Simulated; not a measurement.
**Calculated with an electronic-structure code: YZn, settings compared**

Input:

```yaml
crystal:
  lattice:
    - [3.462241, 0.0, 0.0]
    - [0.0, 3.462241, 0.0]
    - [0.0, 0.0, 3.462241]
  atoms:
    - { symbol: Zn, position: [0.0, 0.0, 0.0] }
    - { symbol: "Y", position: [0.5, 0.5, 0.5] }
  symmetry: { tolerance: 0.0003 }
kpoints:
  mp_grid: { grid: [5, 5, 5], shift: [0, 0, 0] }
magnetization:
  spin_polarized: false
scf:
  occupations: { method: gaussian, width: 0.0195 }
hamiltonian:
  pseudopotentials: { kind: paw }
  xc: pbe
basis:
  ecutwfc: 420
output:
  forces: true
  stress: true
  eigenvalues: true
```

Launch command:

```bash
dft run input.yaml --threads 1 --pin off --max-ram 2560MiB --backend cpu --events-out ev --progress --plain --runs-dir out
```

Origin of the cell: a known structure type with other elements, at an estimated volume, so it need not be a known compound.

Output of this run (shortened):

```
SCF iter   1: F=—  HF=-7168.298319 eV  Δρ=1.39e-3  dr2=1.13e-3
SCF iter   2: F=—  HF=-7168.297480 eV  Δρ=8.81e-4  dr2=3.48e-4  defer=2
SCF iter   3: F=—  HF=-7168.297465 eV  Δρ=2.41e-4  dr2=1.21e-5  defer=2
SCF iter   4: F=—  HF=-7168.297457 eV  Δρ=5.85e-5  dr2=9.84e-7  defer=2
SCF iter   5: F=—  HF=-7168.297458 eV  Δρ=1.15e-4  dr2=2.81e-6  defer=2
SCF iter   6: F=-7168.297457 eV  HF=-7168.297457 eV  Δρ=1.60e-5  dr2=5.93e-8
SCF 1 converged in 6 iterations: F = -7168.297457 eV  dr2 = 5.93e-8
SCF converged after 6 iterations
Free energy (F): -7168.297457 eV
Harris-Foulkes:  -7168.297457 eV  (|F-HF|=1.01e-7)
Internal energy: -7168.296023 eV  (E = F + TS)
E sigma→0 (E₀):  -7168.296740 eV
Entropy (-TS):   -0.001434 eV (-0.717 meV/atom)
Fermi energy:    11.580851 eV
--- Per-component energies (eV) ---
  E_band       = -35.357050
  E_kinetic    = 439.553048
  E_local      = -2164.344164  (includes V_loc(G=0)·N_el)
  E_nonlocal   = 657.620866
  E_hartree    = 863.164060
  E_xc         = -313.137325
  E_vxc        = -254.398095  (∫ρ·V_xc dr)
  E_paw        = -4647.330726  (= ΣΔE_a)
  E_vpaw       = -440.127601  (= ΣTr[D̂ρ^β])
  E_aug_tail   = -0.000362  (compensation charges beyond the density's cutoff)
  E_ewald      = -2003.821419
  E_smearing   = -0.001434  (= −TS)
  Σ components = -7168.297457   (vs F -7168.297457, Δ=0.00e0)
--- Forces (eV/Å), atoms counted from 1 ---
  atom   1  Zn    -0.000000    -0.000000    -0.000000
  atom   2  Y      0.000000    -0.000000    -0.000000
  max |Σ_I F_I| component: 0.0 eV/Å
--- Stress (GPa, compression-positive) ---
        6.939499       0.000000       0.000000
        0.000000       6.939499      -0.000000
        0.000000      -0.000000       6.939499
  P = ⅓ Tr σ = 6.9395 GPa (69.395 kbar)
```

The same input was run again with these changes:

1. `scf.occupations.method` gaussian → cold; `scf.occupations.width` 0.0195 → 0.005; `scf.mixing.algorithm` default → broyden; `scf.mixing.beta` default → 0.05
2. `scf.occupations.width` 0.0195 → default; `scf.occupations.method` gaussian → tetrahedron_uncorrected; `scf.lower_state_search` default → "off"
3. `scf.eigensolver.kind` default → davidson; `hamiltonian.xc` pbe → r2scan
4. `kpoints.mp_grid.grid` [5, 5, 5] → [8, 8, 8]

```tsv
run	end	SCF iterations	P (GPa)	max force component (eV/Å)	moment (μB)	ΔE(σ→0) (meV/atom)
base	converged	6	6.94	0.000	–	0
1	converged	10	7.03	0.000	–	0.02
2	converged	8	7.40	0.000	–	21.22
3	converged	7	6.31	0.000	–	–
4	converged	6	7.51	0.000	–	-20.54
```

Energies are compared only where functional, datasets, charge and starting cell are the same.

Caveats of the base run: no moments, though an odd count or open d shells may carry them; the k mesh is coarse if the cell is a metal.

Run 3: the cutoff lies below the datasets' advice.

The base run ran for 0.72 s on 1 thread of Arm Neoverse V1, with other jobs on the host, peak memory 0.27 GiB, from the program's own first density.
